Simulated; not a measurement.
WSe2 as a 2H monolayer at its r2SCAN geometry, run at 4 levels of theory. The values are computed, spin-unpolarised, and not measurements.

The LDA input:
```yaml
crystal:
  lattice:
    - [3.3144222703, 0.0, 0.0]
    - [-1.6572111351, 2.8703738849, 0.0]
    - [0.0, 0.0, 31.2377754424]
  atoms:
    - { symbol: W, position: [0.3333333333, 0.6666666667, 0.2881127056] }
    - { symbol: Se, position: [0.6666666667, 0.3333333333, 0.3412818311] }
    - { symbol: Se, position: [0.6666666667, 0.3333333333, 0.2349435801] }
  periodic: [true, true, false]
kpoints:
  mp_grid: { grid: [12, 12, 1] }
  band_path:
    path: [[0.0, 0.0, 0.0], [0.5, 0.0, 0.0], [0.3333333333, 0.3333333333, 0.0]]
    npoints: 1
hamiltonian:
  xc: lda
scf:
  occupations: { method: fixed }
  n_extra_bands: 4
output:
  forces: true
  stress: true
  eigenvalues: true
```

Main results, then, where recorded, the levels near the gap in eV from the Fermi energy (columns number the bands from 0), one row a point of the path (Γ, M, K):
```
Crystal: 3 atoms, lattice volume = 297.185 Å³
Symmetry: 12 space group operations
Space group: P-6m2 (ITA 187)
```
```
Basis set: ecut = 420 eV, 5901 PW (Γ)
k-points: 19 of 144 (time reversal used)
SCF converged after 7 iterations
Free energy (F): -20898.018723 eV
Fermi energy:    -5.403219 eV
--- Forces (eV/Å), atoms counted from 1 ---
  atom   1  W       0.00000      0.00000      0.00000
  atom   2  Se      0.00000      0.00000    -0.37654
  atom   3  Se      0.00000      0.00000      0.37654
--- 2D stress c σ (N/m, compression-positive) ---
       -3.771041       0.000000       0.000000
        0.000000      -3.771041       0.000000
        0.000000       0.000000       0.000000
  P = ½ c Tr σ = -3.7710 N/m
```
```tsv
band_20	band_21	band_22	band_23	band_24	band_25
-1.262	-1.262	-0.263	2.941	2.941	3.144
-2.043	-0.929	-0.927	2.341	2.727	3.708
-3.211	-2.253	0.000	1.520	2.873	3.514
```

The LDA gap is direct at K: 1.52 eV.

**Question.** Another run on the same cell gave
```
Basis set: ecut = 500 eV, 7433 PW (Γ)
k-points: 19 of 144 (time reversal used)
SCF converged after 7 iterations
Free energy (F): -21355.343400 eV
Fermi energy:    -5.328343 eV
--- Forces (eV/Å), atoms counted from 1 ---
  atom   1  W       0.00000      0.00000      0.00000
  atom   2  Se      0.00000      0.00000      0.00044
  atom   3  Se      0.00000      0.00000    -0.00044
--- 2D stress c σ (N/m, compression-positive) ---
       -0.001314       0.000000       0.000000
        0.000000      -0.001314       0.000000
        0.000000       0.000000       0.000000
  P = ½ c Tr σ = -0.0013 N/m
```
```tsv
band_20	band_21	band_22	band_23	band_24	band_25
-1.376	-1.376	-0.259	3.092	3.092	3.272
-2.228	-1.094	-1.020	2.503	2.899	4.070
-3.417	-2.451	0.000	1.644	3.118	3.722
```
Which level of theory and mesh gave it?

**Answer.** It is r2SCAN, on 12×12×1; the blocks that differ from the first input, but for the band path:
```yaml
hamiltonian:
  xc: r2scan
```
With r2SCAN the gap is 1.64 eV and direct, at K. The mean stress is close to zero (0.00 N/m).

**Question.** Another run on the same cell gave
```
Basis set: ecut = 420 eV, 5901 PW (Γ)
k-points: 7 of 36 (time reversal used)
hybrid outer 1: dexx = +1.027e-2 eV, tail = 1.01e-4 eV
hybrid outer 2: dexx = +7.226e-7 eV, tail = 3.24e-8 eV, Δε = 2.96e-3 eV, ΔF = 1.16e-2 eV/Å
hybrid outer 3: dexx = +3.063e-10 eV, tail = 1.34e-9 eV, Δε = 3.55e-5 eV, ΔF = 1.52e-4 eV/Å
hybrid SCF converged: 3 outer / 14 inner (+5 warm-up)
Free energy (F): -21328.612306 eV
Fermi energy:    -5.497594 eV
--- Forces (eV/Å), atoms counted from 1 ---
  atom   1  W       0.00000      0.00000      0.00000
  atom   2  Se      0.00000      0.00000    -0.17965
  atom   3  Se      0.00000      0.00000      0.17965
--- 2D stress c σ (N/m, compression-positive) ---
       -1.696453       0.000000       0.000000
        0.000000      -1.696453       0.000000
        0.000000       0.000000       0.000000
  P = ½ c Tr σ = -1.6965 N/m
```
```tsv
band_20	band_21	band_22	band_23	band_24	band_25
-1.468	-1.468	-0.324	3.590	3.590	3.789
-2.441	-1.196	-1.180	2.981	3.404	4.497
-3.719	-2.681	0.000	1.985	3.580	4.260
```
Which level of theory and mesh gave it?

**Answer.** It is HSE06, judged by the exchange loop and the size of the gap (a near hybrid could fit too), on 6×6×1; the blocks that differ from the first input, but for the band path:
```yaml
kpoints:
  mp_grid: { grid: [6, 6, 1] }
hamiltonian:
  xc: hse06
```
With HSE06 the gap is 1.99 eV and direct, at K. The mean in-plane stress at these positions is -1.7 N/m, compression counted positive. (The program warns that its thresholds are loose for a hybrid's stress.)

**Question.** Another run on the same cell gave
```
Basis set: ecut = 500 eV, 7433 PW (Γ)
k-points: 7 of 36 (time reversal used)
hybrid outer 1: dexx = +9.882e-3 eV, tail = 5.34e-5 eV
hybrid outer 2: dexx = +1.325e-6 eV, tail = 5.16e-8 eV, Δε = 2.61e-3 eV, ΔF = 6.21e-3 eV/Å
hybrid outer 3: dexx = +3.471e-10 eV, tail = 5.82e-10 eV, Δε = 3.76e-5 eV, ΔF = 1.32e-4 eV/Å
hybrid SCF converged: 3 outer / 16 inner (+4 warm-up)
Free energy (F): -21349.801133 eV
Fermi energy:    -5.970001 eV
--- Forces (eV/Å), atoms counted from 1 ---
  atom   1  W       0.00000      0.00000      0.00000
  atom   2  Se      0.00000      0.00000    -0.37261
  atom   3  Se      0.00000      0.00000      0.37261
--- 2D stress c σ (N/m, compression-positive) ---
       -2.230560       0.000000       0.000000
        0.000000      -2.230560       0.000000
        0.000000       0.000000       0.000000
  P = ½ c Tr σ = -2.2306 N/m
```
```tsv
band_20	band_21	band_22	band_23	band_24	band_25
-1.544	-1.544	-0.362	4.379	4.379	4.581
-2.582	-1.293	-1.259	3.773	4.206	5.405
-3.879	-2.828	0.000	2.701	4.404	5.115
```
Which level of theory and mesh gave it?

**Answer.** It is r2SCAN0, judged by the exchange loop and the size of the gap (a near hybrid could fit too), on 6×6×1; the blocks that differ from the first input, but for the band path:
```yaml
kpoints:
  mp_grid: { grid: [6, 6, 1] }
hamiltonian:
  xc: r2scan0
```
With r2SCAN0 the gap is 2.70 eV and direct, at K. The mean in-plane stress at these positions is -2.2 N/m, compression counted positive. The stress of a hybrid is loosely converged here.

Small level splittings and stresses of the hybrids carry the error of their coarser meshes.

Totals of different functionals can't be compared.

Spin-orbit coupling is left out, which matters wherever the heavy atoms make up the band edges.

The meshes of the hybrids are coarse, so their gaps aren't converged to the digits shown.

For some runs the program warns that the potential is rough where the density is thin, which bears on empty states near the vacuum.

Time and hardware: 7 timed runs behind this (inputs of 3 atoms) needed 7.2 to 79 s of wall time each (median 33 s), on 2 threads of AMD EPYC 7R13 (Zen 3), plus one NVIDIA H100 GPU for 4 of the runs. Of these: LDA single point, 7.2 s on 2 threads; r2SCAN single point, 15 s on 2 threads; r2SCAN relaxation, 33 s on one NVIDIA H100 GPU, with 2 threads; HSE06 single point, 42 s on one NVIDIA H100 GPU, with 2 threads; r2SCAN0 single point, 79 s on one NVIDIA H100 GPU, with 2 threads. The times give a sense of scale, and aren't a controlled comparison. The hosts were shared with other jobs. The program was a development build.
